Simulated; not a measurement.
Structure optimisation: germanium, simple cubic

The calculation used DFT, BLYP, plane waves (420 eV) with PAW, scalar-relativistic. (PAW data from PBE, frozen cores regenerated.)

k-point mesh 11×11×11, Fermi-Dirac smearing 0.1 eV, no spin polarisation. Cell and atoms relax.

Starting structure:

```yaml
crystal:
  lattice:
    - [2.749147533, 0.0, 0.0]
    - [0.0, 2.749147533, 0.0]
    - [0.0, 0.0, 2.749147533]
  atoms:
    - { symbol: Ge, position: [0.0, 0.0, 0.0] }
hamiltonian:
  xc: blyp
  pseudopotentials:
    kind: paw
    paw:
      Ge: "pseudopotentials/Ge.paw"
basis:
  ecutwfc: 420
  fft_grid_basis: typed
kpoints:
  mp_grid: { grid: [11, 11, 11], shift: [0, 0, 0] }
magnetization:
  spin_polarized: false
scf:
  occupations: { method: fermi_dirac, width: 0.1 }
relax:
  max_steps: 60
  f_tol: 0.01
  cell: {}
```

What cell does the relaxation end in?

Pm-3m with a = 2.797 Å; 21.89 Å³ per atom against 20.78 at the start (5.4 %).

How much energy does the relaxation gain?

9.6 meV per atom.

Run time: the BLYP relaxation behind this needed 2 s on 2 threads (processor not recorded). The program was a development build.
